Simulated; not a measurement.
Li3P (BiF3 type) (r2SCAN geometry), in the program:

```xyz
4
Lattice="0.0000 2.9656 2.9656 2.9656 0.0000 2.9656 2.9656 2.9656 0.0000" Properties=species:S:1:pos:R:3 pbc="T T T"
Li    1.4828    1.4828    1.4828
Li    4.4484    4.4484    4.4484
Li    2.9656    2.9656    2.9656
P     0.0000    0.0000    0.0000
```

G0W0@PBE with 196 empty bands, a screening cutoff of 140 eV and a 4×4×4 mesh (PAW, contour deformation) gives 2.311 eV over the mesh points, from a PBE gap of 1.497 eV; it sums over 203 bands with 181 plane waves in the screening and a wave cutoff of 420 eV. No extrapolation in bands, cutoff or mesh was made for G0W0. The calculation is spin-unpolarised, and the structure need not be a phase that has been made.

Question: Another run gave a Kohn-Sham gap of 1.497 eV and a G0W0 gap of 2.364 eV, summing over 367 bands with 339 plane waves in the screening and a wave cutoff of 420 eV. What was changed?

Answer: Empty bands 360, screening cutoff 210 eV. The counts of bands and plane waves show it.

Question: Estimate the gap with frequency model Godby-Needs pole.

Answer: 2.275 eV (-0.036 eV), from a Kohn-Sham gap of 1.497 eV.

Question: Estimate the gap with starting point HSE06.

Answer: 2.633 eV (+0.322 eV), from a Kohn-Sham gap of 2.156 eV.

Time and hardware: 4 timed runs behind this (inputs of 4 atoms) needed 34 s to 2.2 min of wall time each, on 2 threads (processor not recorded). Launch command: `dft run input.yaml --threads 2 --pin off --max-ram 3686MiB --backend cpu --events-out ev --progress --plain --runs-dir out`. The program was a development build.
